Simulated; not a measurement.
## I started on an O site next to a Si vacancy in α-quartz SiO2, 71 atoms, charge 0

All numbers come from an electronic-structure code (PAW, plane waves, no spin–orbit coupling) at the single k point (¼, ¼, ¼) without its symmetry partners. The atoms were relaxed with PBEsol in a fixed cell; other functionals are single points on those atoms unless said otherwise. The valence top and gap of the host come from its small cell on a dense mesh, with the band extrema sought between the mesh points, lined up by the mean potential, PBEsol gap 5.72 eV, HSE06 gap 7.67 eV.

Cell: a = 9.902 Å, b = 9.902 Å, c = 10.886 Å, α = 90.00°, β = 90.00°, γ = 120.00°.

Nearest atoms after relaxation, from the placed atom (for vacancies from the middle of the vacant sites): O at 2.05 Å, O at 2.05 Å, O at 2.14 Å, Si at 2.57 Å, O at 3.22 Å, Si at 3.24 Å, O at 3.25 Å, O at 3.31 Å.

Chemical potentials μ are those of reference phases of the elements at zero temperature by the same functional (the usual solids, diamond for C, grey Sn, and the molecules H2, N2, O2, F2, Cl2, Br2 and S8).

| functional | E(defect) − E(host) − Σ nμ + q·E_VBM (eV) | monopole (eV) | alignment (eV) | formation energy at E_F = VBM (eV) | moment (μB) | wall time, shared host |
| --- | --- | --- | --- | --- | --- | --- |
| PBEsol | 13.60 | 0.00 | 0.00 | 13.60 | 1.0 | 6.2 min on 7 threads of Neoverse-V2 (relaxation) |

Question: Estimate the formation energy and moment that HSE06 gives on these atoms.

Answer: 14.73 eV at E_F = VBM, moment 1.0 μB.

HSE06 one-electron levels near the gap (the ten most localised at most), from the host's valence top:

| level (eV) | spin | filling | atoms sharing it | element of the atom with most weight |
| --- | --- | --- | --- | --- |
| 0.04 | up | 1.00 | 9.9 | O |
| 0.11 | down | 1.00 | 7.1 | O |
| 0.36 | up | 1.00 | 3.5 | O |
| 0.50 | down | 1.00 | 2.7 | O |
| 1.78 | up | 1.00 | 5.5 | O |
| 2.00 | down | 1.00 | 5.3 | O |
| 2.45 | up | 1.00 | 3.8 | I |
| 4.55 | down | 0.00 | 3.4 | I |
| 5.69 | up | 0.00 | 4.5 | I |
| 6.03 | down | 0.00 | 4.9 | I |

PBEsol tends to spread a hole over several anions where a hybrid would trap it on one, and single points on PBEsol atoms lack that distortion.

All elements are taken at their own reference at once; growth conditions shift these energies, within the limits that competing phases set.

One k point and a cell of this size can leave errors of several tenths of an eV in such numbers.
